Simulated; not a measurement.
Computed with an electronic-structure code, DFT PBE, scalar-relativistic, plane waves, PAW. All cells share a 420 eV cutoff and Γ-centred k meshes spaced at most about 0.3 Å⁻¹ (2π included). No spin polarisation.

Each guess is relaxed in cell and atoms at zero pressure, on a coarse mesh first where it starts far from rest and then on a converged one. The steps can't lower the symmetry of the start, but it can rise. Energies are static (0 K, no zero-point motion).

Two unrelaxed guesses for Mg3CdSe4:

A.

```
CELL_PARAMETERS angstrom
-2.86442 2.86442 5.72884
2.86442 -2.86442 5.72884
2.86442 2.86442 -5.72884
ATOMIC_POSITIONS crystal
Mg 0.50000 0.50000 0.00000
Mg 0.75000 0.25000 0.50000
Mg 0.25000 0.75000 0.50000
Cd 0.00000 0.00000 0.00000
Se 0.75000 0.75000 0.00000
Se 0.25000 0.25000 0.00000
Se 0.50000 0.00000 0.50000
Se 0.00000 0.50000 0.50000
```

B.

```
CELL_PARAMETERS angstrom
-2.86442 2.86442 5.72884
2.86442 -2.86442 5.72884
2.86442 2.86442 -5.72884
ATOMIC_POSITIONS crystal
Mg 0.75000 0.25000 0.50000
Mg 0.25000 0.75000 0.50000
Mg 0.00000 0.00000 0.00000
Cd 0.50000 0.50000 0.00000
Se 0.00000 0.50000 0.50000
Se 0.75000 0.75000 0.00000
Se 0.50000 0.00000 0.50000
Se 0.25000 0.25000 0.00000
```

**Question.** Which guess leads to the lower structure, and by how much?

**Answer.** Both fall into one structure. A: I4/mmm at 23.5 Å³/atom → I4/mmm at 21.7 Å³/atom; B: I4/mmm at 23.5 Å³/atom → I4/mmm at 21.7 Å³/atom. Conventional cell: a = 5.572 Å, c = 11.166 Å. Mg on a site of symmetry 4/mmm has 6 Se at 2.72–2.79 Å; around Mg on a site of symmetry -4m2 lie 6 Se at 2.79 Å; around Cd lie 6 Se at 2.79–2.86 Å; Se on a site of symmetry 4mm has 5 Mg at 2.72–2.79 Å and 1 Cd at 2.86 Å; 1 more site not described.

```cif
data_structure
_symmetry_space_group_name_H-M 'P 1'
_symmetry_Int_Tables_number 1
_cell_length_a 6.8336
_cell_length_b 6.8336
_cell_length_c 6.8336
_cell_angle_alpha 131.877
_cell_angle_beta 131.877
_cell_angle_gamma 70.423
_cell_volume 173.36
loop_
_atom_site_label
_atom_site_type_symbol
_atom_site_fract_x
_atom_site_fract_y
_atom_site_fract_z
_atom_site_occupancy
Mg1 Mg 0.50000 0.50000 0.00000 1
Mg2 Mg 0.75000 0.25000 0.50000 1
Mg3 Mg 0.25000 0.75000 0.50000 1
Cd1 Cd 0.00000 0.00000 0.00000 1
Se1 Se 0.74374 0.74374 0.00000 1
Se2 Se 0.25626 0.25626 0.00000 1
Se3 Se 0.50000 0.00000 0.50000 1
Se4 Se 0.00000 0.50000 0.50000 1
```

Ends held by symmetry can be saddle points. This end isn't the lowest form computed: that has Mg and Cd ordered on zinc blende sites, space group P-4m2 (No. 115) and lies 59 meV/atom below it. Some types were kept out of the candidates beforehand, so the set may lack a known form.
